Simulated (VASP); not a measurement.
Wanted: the native input for a VASP 6.6.1 run.

- Task: single point
- Functional: PBE
- Potentials or basis: VASP PAW PBE potentials, release 64 (K_sv, I)
- Cutoff: 520 eV
- k mesh: 4 × 4 × 4
- Occupations: gaussian, width 0.1 eV
- Spin: no spin polarisation
- Dipole correction: no
- Further INCAR settings: ALGO = Fast; EDIFF = 1e-06; NBANDS = 34

The structure of KI6 lies in POSCAR:

```
KI6
1.0
    8.3946062847      0.0000000000      0.0000000000
    0.0000000000      8.3946062847      0.0000000000
    0.0000000000      0.0000000000      8.3946062847
K I
1 6
Direct
    0.5000000000      0.5000000000      0.5000000000
    0.0000000000      0.0000000000      0.3308490779
    0.0000000000      0.0000000000      0.6691509221
    0.3308490779      0.0000000000      0.0000000000
    0.6691509221      0.0000000000      0.0000000000
    0.0000000000      0.3308490779      0.0000000000
    0.0000000000      0.6691509221      0.0000000000
```

The cell was built by a generator and needn't be a form met in nature.

The cell isn't the ideal one: species swapped into the CeB6 type (Pm-3m, No. 221).

One way to write it, as run:

INCAR

```
ALGO = Fast ; EDIFF = 1E-6
ENCUT = 520 ; GGA = PE
ISIF = 2 ; ISMEAR = 0
LASPH = T ; LCHARG = F
LREAL = F ; LWAVE = F
NBANDS = 34 ; NELM = 100
PREC = Accurate ; SIGMA = 0.1
```

KPOINTS

```
k-points
0
Gamma
  4 4 4
```

Potentials or basis: VASP PAW PBE potentials, release 64 (K_sv, I).

Command:

```bash
$ cat potpaw_PBE.64/K_sv/POTCAR potpaw_PBE.64/I/POTCAR > POTCAR
$ mpirun -np 1 vasp_std > vasp.out
```

It gave:

| Property | Result |
| --- | --- |
| Pressure | 0.0 GPa |
| Largest force | 0.039 eV/Å |
| Band gap on the k mesh | none (metal or under the smearing width) |

Caveat: an odd number of electrons without spin polarisation forces a metal; a magnetic or distorted state may lie lower.

Wall time 4.1 min on 1 thread of Intel(R) Xeon(R) Platinum 8488C (Sapphire Rapids), with other jobs on the host, peak memory 0.66 GiB.
